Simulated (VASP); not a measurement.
# LaH2 (I4/mmm) in VASP: notebook

One crystal, LaH2, is run at these levels: PBEsol; tasks: single point, relaxation of cell and atoms.

All numbers are computed with VASP 6.6.1; they aren't measurements. Logs are shortened: lines on timing, memory, paths and dates and some standing lists are left out, and cuts for length are marked.

## 1. Starting point

The structure is cubic, space group Fm-3m (No. 225). The conventional cell has a = 5.595 Å, b = 5.595 Å, c = 5.595 Å, α = 90.00°, β = 90.00°, γ = 90.00°. La (site symmetry m-3m) has 8 H at 2.42 Å as nearest neighbours. H (site symmetry -43m) is surrounded by 4 La at 2.42 Å.

The cell comes from a database or a generator and needn't be the stable form of this composition.

## 2. Single point, PBEsol

Contents of INCAR:

```
SYSTEM = LaH2
PREC     = Accurate       ! precision mode
ENCUT    = 520            ! plane-wave cutoff, eV
EDIFF    = 1E-7           ! SCF threshold, eV
ISMEAR   = 0              ! smearing method
SIGMA    = 0.05           ! smearing width, eV
LREAL    = .FALSE.        ! projectors in reciprocal space
LASPH    = .TRUE.         ! aspherical terms in the spheres
NELM     = 100            ! most SCF steps
ALGO     = Fast           ! electronic algorithm
ISIF     = 2              ! what is computed and relaxed
LWAVE    = .FALSE.        ! write WAVECAR
LCHARG   = .FALSE.        ! write CHGCAR
GGA      = PS             ! functional
NBANDS   = 14             ! bands
```

Contents of KPOINTS:

```
Automatic mesh
0
G
  10 10 10
  0 0 0
```

Contents of POSCAR:

```
LaH2
1.0
   -1.9781620485      1.9781620485      2.7968257767
    1.9781620485     -1.9781620485      2.7968257767
    1.9781620485      1.9781620485     -2.7968257767
La H
1 2
Direct
    0.0000000000      0.0000000000      0.0000000000
    0.7500000000      0.2500000000      0.5000000000
    0.2500000000      0.7500000000      0.5000000000
```

Potentials or basis: VASP PAW PBE potentials, release 64 (La, H).

Started as:

```
cat potpaw_PBE.64/La/POTCAR potpaw_PBE.64/H/POTCAR > POTCAR
mpirun -np 1 vasp_std > vasp.out
```

OUTCAR:

```text
SYSTEM = LaH2
   PREC = Accurate
   ENCUT = 520
   EDIFF = 1E-7
   ISMEAR = 0
   LREAL = .FALSE.
   LASPH = .TRUE.
   NELM = 100
   ISIF = 2
   GGA = PS

 ion  position               nearest neighbor table
   1  0.000  0.000  0.000-
   2  0.750  0.250  0.500-
   3  0.250  0.750  0.500-

  LATTYP: Found a body centered tetragonal cell.
 ALAT       =     3.9563240970
 C/A-ratio  =     1.4138506897

  Lattice vectors:

 A1 = (  -1.9781620485,   1.9781620485,   2.7968257767)
 A2 = (   1.9781620485,  -1.9781620485,   2.7968257767)
 A3 = (   1.9781620485,   1.9781620485,  -2.7968257767)

Analysis of symmetry for initial positions (statically):
=====================================================================
 Subroutine PRICEL returns:
 Original cell was already a primitive cell.

 Routine SETGRP: Setting up the symmetry group for a
 body centered tetragonal supercell.

 Subroutine GETGRP returns: Found 16 space group operations
 (whereof 16 operations were pure point group operations)
 out of a pool of 16 trial point group operations.

The static configuration has the point symmetry D_4h.

Analysis of symmetry for dynamics (positions and initial velocities):
=====================================================================
 Subroutine PRICEL returns:
 Original cell was already a primitive cell.

 Routine SETGRP: Setting up the symmetry group for a
 body centered tetragonal supercell.

 Subroutine GETGRP returns: Found 16 space group operations
 (whereof 16 operations were pure point group operations)
 out of a pool of 16 trial point group operations.

The dynamic configuration has the point symmetry D_4h.

 Subroutine INISYM returns: Found 16 space group operations
 (whereof 16 operations are pure point group operations),
 and found     1 'primitive' translations

----------------------------------------------------------------------------------------

                                     Primitive cell

  volume of cell :      43.7773

  direct lattice vectors                    reciprocal lattice vectors
    -1.978162048  1.978162048  2.796825777     0.000000000  0.252759879  0.178774096
     1.978162048 -1.978162048  2.796825777     0.252759879  0.000000000  0.178774096
     1.978162048  1.978162048 -2.796825777     0.252759879  0.252759879  0.000000000

  length of vectors
     3.955816554  3.955816554  3.955816554     0.309592852  0.309592852  0.357456449

  position of ions in fractional coordinates (direct lattice)
     0.000000000  0.000000000  0.000000000
     0.750000000  0.250000000  0.500000000
     0.250000000  0.750000000  0.500000000

  ion indices of the primitive-cell ions
   primitive index   ion index
                 1           1
                 2           2
                 3           3

----------------------------------------------------------------------------------------

 KPOINTS: Automatic mesh

Automatic generation of k-mesh.
 Grid dimensions read from file:
 generate k-points for:   10   10   10

 Generating k-lattice:

  Cartesian coordinates                     Fractional coordinates (reciprocal lattice)
     0.000000000  0.025275988  0.017877410     0.100000000  0.000000000  0.000000000
     0.025275988  0.000000000  0.017877410     0.000000000  0.100000000  0.000000000
     0.025275988  0.025275988  0.000000000     0.000000000  0.000000000  0.100000000

  Length of vectors
     0.030959285  0.030959285  0.035745645

  Shift w.r.t. Gamma in fractional coordinates (k-lattice)
     0.000000000  0.000000000  0.000000000

 Subroutine IBZKPT returns following result:
 ===========================================

 Found    102 irreducible k-points:

 Following reciprocal coordinates:
            Coordinates               Weight
  0.000000  0.000000  0.000000      1.000000
  0.100000 -0.000000  0.000000      8.000000
  0.200000 -0.000000  0.000000      8.000000
  0.300000 -0.000000  0.000000      8.000000
  0.400000  0.000000  0.000000      8.000000
  0.500000  0.000000  0.000000      4.000000
[... 16 lines left out ...]
  0.300000  0.300000  0.000000      8.000000
  0.400000  0.300000  0.000000     16.000000
 [... further k-points ...]
   k-points           NKPTS =    102   k-points in BZ     NKDIM =    102   number of bands    NBANDS=     14
   number of dos      NEDOS =    301   number of ions     NIONS =      3
   total plane-waves  NPLWV =  27000
   dimension x,y,z NGX =    30 NGY =   30 NGZ =   30
   dimension x,y,z NGXF=    60 NGYF=   60 NGZF=   60
   ions per type =               1   2
   NGX,Y,Z   is equivalent  to a cutoff of  12.61, 12.61, 12.61 a.u.
   NGXF,Y,Z  is equivalent  to a cutoff of  25.22, 25.22, 25.22 a.u.
 SYSTEM =  LaH2
   PREC   = accura    normal or accurate (medium, high low for compatibility)
   ISTART =      0    job   : 0-new  1-cont  2-samecut
   ICHARG =      2    charge: 1-file 2-atom 10-const
   ISPIN  =      1    spin polarized calculation?
   LNONCOLLINEAR =      F non collinear calculations
   LSORBIT =      F    spin-orbit coupling
   LASPH  =      T    aspherical Exc in radial PAW
   ENCUT  =  520.0 eV  38.22 Ry    6.18 a.u.   7.36  7.36  7.36*2*pi/ulx,y,z
   NELM   =    100;   NELMIN=  2; NELMDL= -5     # of ELM steps
   EDIFF  = 0.1E-06   stopping-criterion for ELM
   LREAL  =      F    real-space projection
   EDIFFG = 0.1E-05   stopping-criterion for IOM
   NSW    =      0    number of steps for IOM
   IBRION =     -1    ionic relax: 0-MD 1-quasi-New 2-CG
   NFREE  =      0    steps in history (QN), initial steepest desc. (CG)
   ISIF   =      2    stress and relaxation
   ISYM   =      2    0-nonsym 1-usesym 2-fastsym
   POTIM  = 0.5000    time-step for ionic-motion
   TEBEG  =    0.0;   TEEND  =   0.0 temperature during run
   PSTRESS=    0.0 pullay stress
   NELECT =      13.0000    total number of electrons
   NUPDOWN=      -1.0000    fix difference up-down
   EMIN   =  10.00;   EMAX   =-10.00  energy-range for DOS
   EFERMI =   0.00;   METHOD = LEGACY
   ISMEAR =     0;   SIGMA  =   0.05  broadening in eV -4-tet -1-fermi 0-gaus
   EFERMI_NEDOS =   21; number of points for ismear=-14 and -15
   IALGO  =     68    algorithm
   IMIX   =      4    mixing-type and parameters
     AMIX     =   0.40;   BMIX     =  1.00
     AMIX_MAG =   1.60;   BMIX_MAG =  1.00
  volume/ion in A,a.u.               =      14.59        98.47
  Fermi-wavevector in a.u.,A,eV,Ry     =   1.092210  2.063978 16.230705  1.192923
  Thomas-Fermi vector in A             =   2.228471
   LORBIT       =      0    0 simple, 1 ext, 2 COOP (PROOUT), +10 PAW based schemes
   GGA     = PS    functional components
   LHFCALC =     F    Hartree Fock is set to
   AEXX    =    0.0000 exact exchange contribution
   IVDW    =     0    specifies the selected vdW correction
   LEPSILON=     F    determine dielectric tensor
   LRPA    =     F    only Hartree local field effects (RPA)
 non-spin polarized calculation
 RMM-DIIS sequential band-by-band and
 Gauss-broadening in eV      SIGMA  =   0.05
  energy-cutoff  :      520.00
  volume of cell :       43.78
 maximum number of plane-waves:      1243
 NGX is ok and might be reduce to    30
   NGX = 15   NGY = 15   NGZ = 15

 number of electron      12.9999999 magnetization

 Free energy of the ion-electron system (eV)
  ---------------------------------------------------
  ext. energy  EPLUGINS =         0.00000000
  ---------------------------------------------------
  free energy    TOTEN  =       -13.89120233 eV

  energy without entropy =      -13.89033088  energy(sigma->0) =      -13.89076661

 E-fermi :   6.5246     XC(G=0):  -9.7052

 val. band max:        6.4658973723   @ k =  -0.2000   0.5000   0.2000
 cond. band min:       6.5493125065   @ k =  -0.4000   0.2000   0.0000
 fundamental gap:      0.0834151342
 Fermi energy:         6.5245873060

 k-point     1 :       0.0000    0.0000    0.0000
  band No.  band energies     occupation
      1     -26.1158      2.00000
      2      -9.3574      2.00000
      3      -9.3574      2.00000
      4      -9.3573      2.00000
      5       0.2395      2.00000
      6       4.3345      2.00000
      7       7.5637      0.00000
      8       7.5637      0.00000
      9       7.5654      0.00000
     10       8.5472      0.00000
     11       8.5472      0.00000
     12       8.5476      0.00000
     13       9.0574      0.00000
     14       9.0574      0.00000

 k-point     2 :       0.1000   -0.0000    0.0000
  band No.  band energies     occupation
      1     -26.1047      2.00000
      2      -9.4740      2.00000
      3      -9.3696      2.00000
      4      -9.3695      2.00000
      5       0.4684      2.00000
      6       3.9890      2.00000
      7       7.6417      0.00000
      8       7.6428      0.00000
      9       7.9362      0.00000
     10       8.5179      0.00000
     11       8.5351      0.00000
     12       8.5354      0.00000
     13       9.0582      0.00000
     14       9.0584      0.00000

 k-point     3 :       0.2000   -0.0000    0.0000
  band No.  band energies     occupation
      1     -26.0754      2.00000
      2      -9.7625      2.00000
      3      -9.4013      2.00000
      4      -9.4011      2.00000
      5       1.0100      2.00000
      6       3.4593      2.00000
      7       7.7771      0.00000
      8       7.7785      0.00000
      9       8.2177      0.00000
     10       8.5104      0.00000
     11       8.5109      0.00000
     12       8.6515      0.00000
     13       9.0400      0.00000
     14       9.0489      0.00000

 k-point     4 :       0.3000   -0.0000    0.0000
  band No.  band energies     occupation
      1     -26.0387      2.00000
      2     -10.0915      2.00000
      3      -9.4400      2.00000
      4      -9.4397      2.00000
      5       1.4031      2.00000
      6       3.4083      2.00000
      7       7.7761      0.00000
      8       7.7780      0.00000
      9       8.1157      0.00000
     10       8.5184      0.00000
     11       8.5186      0.00000
     12       8.8668      0.00000
     13       8.9969      0.00000
     14       8.9973      0.00000

 k-point     5 :       0.4000    0.0000    0.0000
  band No.  band energies     occupation
      1     -26.0088      2.00000
      2     -10.3396      2.00000
      3      -9.4709      2.00000
      4      -9.4705      2.00000
      5       1.3925      2.00000
      6       3.8897      2.00000
      7       7.6708      0.00000
      8       7.6730      0.00000
      9       8.0632      0.00000
     10       8.5471      0.00000
     11       8.5472      0.00000
[... 276 lines left out ...]
 k-point    22 :      -0.2000    0.2000    0.0000
  band No.  band energies     occupation
      1     -26.0620      2.00000
      2      -9.7701      2.00000
      3      -9.4774      2.00000
      4      -9.4773      2.00000
      5       1.3802      2.00000
      6       3.0417      2.00000
      7       7.5239      0.00000
      8       8.0655      0.00000
      9       8.0657      0.00000
     10       8.5432      0.00000
     11       8.6913      0.00000
     12       8.6914      0.00000
     13       8.8498      0.00000
     14       9.3526      0.00000

 k-point    23 :       0.3000    0.3000    0.0000
  band No.  band energies     occupation
      1     -25.9769      2.00000
      2     -10.1334      2.00000
      3      -9.9895      2.00000
      4      -9.5405      2.00000
      5       2.4901      2.00000
      6       3.0374      2.00000
      7       6.4377      1.98600
      8       8.3327      0.00000
      9       8.3653      0.00000
     10       8.4491      0.00000
     11       8.8645      0.00000
     12       8.8991      0.00000
     13       8.9190      0.00000
     14       8.9668      0.00000

 k-point    24 :       0.4000    0.3000    0.0000
  band No.  band energies     occupation
      1     -25.9670      2.00000
      2     -10.2070      2.00000
      3      -9.9616      2.00000
      4      -9.5937      2.00000
      5       2.3129      2.00000
      6       3.3763      2.00000
      7       6.0160      2.00000
      8       8.3545      0.00000
      9       8.3989      0.00000
     10       8.5598      0.00000
     11       8.8560      0.00000
     12       8.9019      0.00000
     13       8.9419      0.00000
     14       8.9885      0.00000

 [... further k-points ...]

------------------------ aborting loop because EDIFF is reached ----------------------------------------

  FORCE on cell =-STRESS in cart. coord.  units (eV):
  Direction    XX          YY          ZZ          XY          YZ          ZX
  --------------------------------------------------------------------------------------
  -------------------------------------------------------------------------------------
  Total       -0.0329839     -0.0329839     -0.0304192      0.0000000     -0.0000000      0.0000000
  in kB       -1.2071561     -1.2071561     -1.1132920      0.0000000     -0.0000000      0.0000000
  external PRESSURE =      -1.1758681 kB  Pullay stress =       0.0000000 kB

 VOLUME and BASIS-vectors are now :
 -----------------------------------------------------------------------------
  energy-cutoff  :      520.00
  volume of cell :       43.78
      direct lattice vectors                 reciprocal lattice vectors
    -1.978162048  1.978162048  2.796825777     0.000000000  0.252759879  0.178774096
     1.978162048 -1.978162048  2.796825777     0.252759879  0.000000000  0.178774096
     1.978162048  1.978162048 -2.796825777     0.252759879  0.252759879  0.000000000

 POSITION                                       TOTAL-FORCE (eV/Angst)
 -----------------------------------------------------------------------------------
      0.00000      0.00000      0.00000         0.000000     -0.000000     -0.000000
     -0.00000      1.97816      1.39841        -0.000000      0.000000      0.000000
      1.97816     -0.00000      1.39841         0.000000     -0.000000     -0.000000
 -----------------------------------------------------------------------------------
    total drift:                                0.000000     -0.000000     -0.000000

  FREE ENERGIE OF THE ION-ELECTRON SYSTEM (eV)
  ---------------------------------------------------
  free  energy   TOTEN  =       -13.8912023350 eV

  energy  without entropy=      -13.8903308791  energy(sigma->0) =      -13.89076661
```

It took 2.5 min on 1 thread of Intel Xeon Platinum 8488C (Sapphire Rapids), shared host; peak memory 0.23 GiB.

What came out:

```yaml
Free_energy: -13.8912 eV
Pressure: -0.1 GPa
Band_gap_on_the_k_mesh: none (metal or under the smearing width)
```

Levels at points of the mesh, in eV from the Fermi level:
```
           k point  band 3  band 4  band 5  band 6  band 7  band 8  band 9  band 10  band 11  band 12
(0.00, 0.00, 0.00)  -15.88  -15.88   -6.29   -2.19    1.04    1.04    1.04     2.02     2.02     2.02
(0.50, 0.00, 0.00)  -16.01  -16.01   -5.19   -2.35    1.09    1.09    1.55     2.03     2.03     2.43
(0.50, 0.50, 0.00)  -16.22  -16.22   -4.81   -2.32   -1.65    2.05    2.05     2.13     2.35     2.37
(0.50, 0.50, 0.50)  -16.22  -16.22   -4.81   -2.32   -1.65    2.05    2.05     2.13     2.35     2.37
```

Caveat: the PAW data sets were made with another functional, which shifts forces and pressure a little. The run has no spin-orbit coupling, so splittings on La are missing.

## 3. Relaxation of cell and atoms, PBEsol

This run uses another cell than the first one, of 14.70 Å³/atom, 1.007 times its volume.

Contents of INCAR:

```
PREC     = Accurate       # precision mode
ENCUT    = 600            # plane-wave cutoff, eV
EDIFF    = 1E-6           # SCF threshold, eV
ISMEAR   = 0              # smearing method
SIGMA    = 0.05           # smearing width, eV
LREAL    = F              # projectors in reciprocal space
LASPH    = T              # aspherical terms in the spheres
NELM     = 100            # most SCF steps
ALGO     = Normal         # electronic algorithm
ISIF     = 3              # what is computed and relaxed
LWAVE    = F              # write WAVECAR
LCHARG   = F              # write CHGCAR
GGA      = PS             # functional
IBRION   = 2              # ionic algorithm
NSW      = 80             # ionic steps
EDIFFG   = -0.01          # ionic threshold
```

Contents of KPOINTS:

```
Automatic mesh
0
Gamma
  10 10 10
```

Contents of POSCAR:

```
LaH2
1.0
   -2.0790494699      2.0790494699      2.5506387399
    2.0790494699     -2.0790494699      2.5506387399
    2.0790494699      2.0790494699     -2.5506387399
La H
1 2
Direct
    0.0000000000      0.0000000000      0.0000000000
    0.7500000000      0.2500000000      0.5000000000
    0.2500000000      0.7500000000      0.5000000000
```

Potentials or basis: VASP PAW PBE potentials, release 64 (La, H).

Started as:

```
cat potpaw_PBE.64/La/POTCAR potpaw_PBE.64/H/POTCAR > POTCAR
mpirun -np 1 vasp_std > vasp.out
```

Wall time 3.6 min (1 thread of Intel Xeon Platinum 8488C (Sapphire Rapids), shared host); peak memory 0.25 GiB.

The run converged. Its results:

```
Free energy                            : -13.8916 eV
Relaxed volume                         : 14.58 Å³/atom
Relaxed cell                           : a = 3.954 Å, b = 3.954 Å, c = 3.954 Å, α = 119.96°, β = 119.96°, γ = 90.07°
Space group after relaxing (to 0.05 Å) : Fm-3m (No. 225)
Energy gained by relaxing              : 22.2 meV/atom
Ionic steps                            : 11
Pressure after relaxing                : 0.0 GPa
Band gap on the k mesh                 : none (metal or under the smearing width)
```

Step by step:
```csv
step,energy change (eV),largest force (eV/Å),pressure (GPa),volume (Å³)
1,0.0000,0.0000,-1.19,44.10
2,-0.0236,0.0000,0.09,43.40
3,-0.0385,0.0000,2.03,42.35
4,-0.0570,0.0000,0.76,43.20
5,-0.0593,0.0000,-1.77,44.97
6,-0.0645,0.0000,-0.61,44.14
7,-0.0645,0.0000,-0.68,44.18
8,-0.0665,0.0000,-0.24,43.90
9,-0.0667,0.0000,-0.11,43.81
10,-0.0667,0.0000,-0.10,43.80
11,-0.0667,0.0000,0.01,43.74
```

Final structure:
```yaml
crystal:
  lattice:
    - [-1.97817, 1.97817, 2.79410]
    - [1.97817, -1.97817, 2.79410]
    - [1.97817, 1.97817, -2.79410]
  atoms:
    - { symbol: La, position: [0.00000, 0.00000, 0.00000] }
    - { symbol: H, position: [0.75000, 0.25000, 0.50000] }
    - { symbol: H, position: [0.25000, 0.75000, 0.50000] }
```

Levels at points of the mesh, in eV from the Fermi level:
| k point | band 5 | band 6 | band 7 | band 8 | band 9 | band 10 |
| --- | --- | --- | --- | --- | --- | --- |
| (0.00, 0.00, 0.00) | -6.29 | -2.19 | 1.04 | 1.04 | 1.05 | 2.03 |
| (0.50, 0.00, 0.00) | -5.19 | -2.35 | 1.09 | 1.10 | 1.55 | 2.04 |
| (0.50, 0.50, 0.00) | -4.81 | -2.32 | -1.65 | 2.06 | 2.06 | 2.14 |
| (0.50, 0.50, 0.50) | -4.81 | -2.32 | -1.65 | 2.06 | 2.06 | 2.14 |

Caveat: the PAW data sets were made with another functional, which shifts forces and pressure a little.
